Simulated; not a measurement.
## Relaxing gold (omega (AlB2-type))

Computed with an electronic-structure code, DFT, RPBE, plane waves (420 eV) with PAW, scalar-relativistic. The PAW files were generated under PBE, with cores re-solved for the functional.

k-point mesh 8×8×11, Fermi-Dirac smearing 0.1 eV, no spin polarisation. Cell and atoms relax.

Starting structure:

```
Au
1.0
     4.57611    0.00000    0.00000
    -2.28805    3.96302    0.00000
     0.00000    0.00000    2.80515
Au
3
Direct
  0.00000 0.00000 0.00000
  0.33333 0.66667 0.50000
  0.66667 0.33333 0.50000
```

**Question.** The pressure at the start is 17.6 GPa. By how much does the volume change?

**Answer.** From 16.96 to 18.92 Å³ per atom, 11.6 %. The final cell has a = 4.787 Å, c = 2.861 Å (c/a = 0.598).

**Question.** How much energy does the relaxation gain?

**Answer.** 99.0 meV per atom.

The RPBE relaxation behind this (3 atoms in its input) took 20 s of wall time on 2 threads of Arm Neoverse N1. The host was shared, and the program was a development build.
